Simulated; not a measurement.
# CsIn3: from a trial structure to a relaxed crystal

Method: DFT PBE, scalar-relativistic, plane waves, PAW. Cutoff 420 eV, Γ-centred k mesh, Gaussian smearing, no spin polarisation in the final step.

The start puts CsIn3 on the BiF3 (D0_3) structure type (Fm-3m, No. 225), with Cs in place of Bi, In in place of F, at a guessed volume.

```
CELL_PARAMETERS angstrom
0.00000 4.20587 4.20587
4.20587 0.00000 4.20587
4.20587 4.20587 0.00000
ATOMIC_POSITIONS crystal
Cs 0.00000 0.00000 0.00000
In 0.50000 0.50000 0.50000
In 0.25000 0.25000 0.25000
In 0.75000 0.75000 0.75000
```

Cell and atoms relax at zero pressure; the relaxation can't lower the symmetry of the start.

Energies over the elements count from the elements' standard structures at the same level, with no empirical corrections.

(1) Describe the relaxed structure.

(2) What are its volume, energy, density and gap?

Answers

(1) It keeps Fm-3m (No. 225). The result has the BiF3 (D0_3) structure. Conventional cell: a = 8.194 Å. Cs has 8 In at 3.55 Å and 6 In at 4.10 Å; In on Wyckoff site b (1 atom of the primitive cell) is coordinated by 8 In at 3.55 Å and 6 Cs at 4.10 Å; In on Wyckoff site c (2 atoms of the primitive cell) is coordinated by 4 Cs at 3.55 Å, 4 In at 3.55 Å and 6 In at 4.10 Å.

```
Cs In
1.0
     0.00000    4.09684    4.09684
     4.09684    0.00000    4.09684
     4.09684    4.09684    0.00000
Cs In
1 3
Direct
  0.00000 0.00000 0.00000
  0.50000 0.50000 0.50000
  0.25000 0.25000 0.25000
  0.75000 0.75000 0.75000
```

(2) The volume per atom is 34.38 Å³ and the density is 5.76 g/cm³. The energy over the elements is 0.08 eV/atom and the gap on the 10×10×10 mesh is 0 eV (a metal).

The final run used a 10×10×10 mesh on its 4-atom cell and 0.10 eV smearing. The k mesh leaves about 4 meV/atom of noise in metals. A structure relaxed within its symmetry needn't be a true minimum.

Cost: 3 runs of about 1.6 core-minutes in all, on Arm Neoverse V1 (shared hosts).